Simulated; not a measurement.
# A plane-wave run on CuAuS$_{4}$

The input, for the program (plane waves, PAW):

```yaml
crystal:
  lattice:
    - [4.025664, -0.000439, 0.000543]
    - [-0.000756, 6.943789, 0.001071]
    - [-0.437574, 0.001211, 7.538672]
  atoms:
    - { symbol: Au, position: [0.496455, 0.000533, 0.012546] }
    - { symbol: Au, position: [0.484528, 0.484141, 0.99182] }
    - { symbol: S, position: [0.116121, 0.268734, 0.674669] }
    - { symbol: S, position: [0.90083, 0.723795, 0.352882] }
    - { symbol: S, position: [0.43686, 0.028369, 0.68885] }
    - { symbol: S, position: [0.553945, 0.52491, 0.335713] }
    - { symbol: S, position: [0.579059, 0.987092, 0.302233] }
    - { symbol: S, position: [0.411356, 0.474897, 0.731053] }
    - { symbol: Cu, position: [0.978806, 0.241826, 0.353345] }
    - { symbol: Cu, position: [0.016505, 0.750051, 0.668638] }
    - { symbol: S, position: [0.175445, 0.242463, 0.070687] }
    - { symbol: S, position: [0.836219, 0.749885, 0.939613] }
kpoints:
  mp_grid: { grid: [5, 3, 3], shift: [0.0, 0.0, 0.0] }
magnetization:
  spin_polarized: false
scf:
  occupations: { method: fermi_dirac }
  lower_state_search: "off"
  max_iter: 200
hamiltonian:
  pseudopotentials: { kind: paw }
  xc: pbe
basis:
  ecutwfc: 420
  fft_grid_basis: typed
output:
  forces: true
  stress: true
  eigenvalues: true
  populations: true
  elf: true
  write_potential: true
  volumetric_format: npy
  dos:
    e_range: [-12, 8]
    de: 0.05
    projected: { site_lists: { Au: [Au], Cu: [Cu], S: [S] } }
checkpoint:
  read: saved_state
```

The saved state is an earlier solution for the same cell, perhaps on another mesh. 

Excerpt of what it printed:

```
Pseudopotentials: kind: paw
Pseudopotential: Au, paw, valence charge 19, recommended cutoff 420 eV (normal), Au.paw
Pseudopotential: S, paw, valence charge 6, recommended cutoff 420 eV (normal), S.paw
Pseudopotential: Cu, paw, valence charge 19, recommended cutoff 420 eV (normal), Cu.paw
Functional definition: PBE
  exchange = pbe_x(kappa = kappa, mu = beta*pi^2/3)
  correlation = pbe_c(beta = beta)
Crystal: 12 atoms, lattice volume = 210.733 Å³
Basis set: ecut = 420 eV, 4137 PW (Γ), exchange–correlation on 54×96×108 points (8 copies of the dense FFT grid, shifted against one another)
Bands: 75, of which v1, the nominal top of the filled ones, is band 62 counted from 1 (61 counted from 0)
Symmetry: 1 space group operations
Space group: P1 (ITA 1), of the structure as read, at distance tolerance 6.0e-5 Å
k-points: 23 of 45 (time reversal used)
Initial density: read from a saved state, or passed on in memory by an earlier SCF of this step, an earlier step, the calling program or the single point that the run made first
Functional: x = pbe(κ = 0.804, μ = 0.2195), c = pbe(β = 0.0667)
SCF iter   1: F=—  Δρ=7.66e-4  dr2=9.87e-4
SCF iter   2: F=—  Δρ=4.12e-4  dr2=3.20e-4
SCF iter   3: F=—  Δρ=6.67e-5  dr2=1.10e-5
SCF iter   4: F=—  Δρ=5.46e-5  dr2=4.17e-6
SCF iter   5: F=—  Δρ=1.56e-5  dr2=4.04e-7
SCF iter   6: F=-46762.3561 eV  Δρ=3.69e-6  dr2=3.59e-8
Free energy (F): -46762.3561 eV
Harris-Foulkes:  -46762.3561 eV  (|F-HF|=2.18e-8)
Internal energy: -46762.3458 eV  (E = F + TS)
E sigma→0 (E₀):  -46762.3509 eV
Entropy (-TS):   -0.0103 eV (-0.862 meV/atom)
Fermi energy:    10.5144 eV
--- Forces (eV/Å), atoms counted from 1 ---
  atom   1  Au     1.1309    -1.5232    -2.9297
  atom   2  Au     2.1205     2.4219     8.9878
  atom   3  S     -2.4282    -2.8678    -2.1532
  atom   4  S      0.5905     2.0352     1.0831
  atom   5  S     -0.4597    -0.8675     0.6071
  atom   6  S     -0.2961    -1.9721    -1.1430
  atom   7  S      0.8173    -0.0564     2.6745
  atom   8  S      1.1289     2.7732    -8.2233
  atom   9  Cu    -0.2005    -0.0047     0.1248
  atom  10  Cu     0.3415     0.2557    -0.6626
  atom  11  S     -3.4365     0.2446     1.6669
  atom  12  S      0.6915    -0.4388    -0.0323
--- Stress (GPa, compression-positive) ---
       11.4071       3.5766       1.4307
        3.5766      15.5866       1.2039
        1.4307       1.2039      19.9965
  P = ⅓ Tr σ = 15.6634 GPa (156.634 kbar)
```

Origin: a cell with some sites substituted, so it need not be a known compound. Caveats: atoms or cell far from equilibrium.

The run behind this (12 atoms in its input) took 56 s of wall time on 2 threads (processor not recorded). The program was a development build.
